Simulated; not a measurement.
The elements of this relaxed trial crystal are hidden behind letters.

```
lattice vectors (Å)
   2.2902    1.3222    4.6217
  -2.2902    1.3222    4.6217
   0.0000   -2.6445    4.6217
fractional positions
X 0.3978 0.3978 0.3978
X 0.6022 0.6022 0.6022
X 0.8192 0.8192 0.8192
X 0.1808 0.1808 0.1808
Z 0.0000 0.0000 0.0000
```

These are results of an electronic-structure code, DFT PBE, scalar-relativistic, plane waves, PAW, not measurements. Plane waves to 420 eV, a 12×12×12 mesh through Γ for the 5-atom cell and 0.10 eV Gaussian smearing; no spin polarisation.

```
Space group                                 : R-3m (No. 166)
Conventional cell                           : a = 4.580 Å, c = 13.865 Å
Volume per atom                             : 16.79 Å³
Density                                     : 5.68 g/cm³
Energy over the elements                    : −0.03 eV/atom
Gap on the 12×12×12 mesh of the 5-atom cell : 0 eV (a metal)
```

Energies are uncorrected and count from the elements' standard states at the same level.

**Question.** X is a d-block element of period 4 and Z is a d-block element of period 5. Which elements are they?

**Answer.** X = Ti, Z = Mo, so the formula is Ti4Mo. Density times volume gives a mean mass of 5.68 × 16.79/1.6605 = 57.4 u per atom, and this set has 57.5 u. Around Ti on its first site lie 3 Mo at 2.79 Å and 11 Ti at 2.84–3.19 Å; around Ti on its second site lie 1 Mo at 2.51 Å, 3 Ti at 2.67 Å, 7 Ti at 2.91–3.10 Å and 3 Mo at 3.39 Å; Mo has 2 Ti at 2.51 Å, 6 Ti at 2.79 Å and 6 Ti at 3.39 Å. Other sets within the hints have nearly the same mass, so mass alone doesn't settle it; this one was computed.

Symmetry constrained the relaxation, so the result can be a saddle point.

Wall time of the runs with 5 atoms in the input, where recorded: PBE single point, 14 s; PBE cell relaxation (2 runs), 11 to 66 s each. They ran on one thread of Intel Xeon 6975P-C (Granite Rapids). Launch command: `dft run input.yaml --threads 1 --pin off --max-ram 2560MiB --backend cpu --events-out ev --progress --plain --runs-dir out`. This isn't a like-for-like benchmark. The hosts were shared with other jobs. The program was a development build.
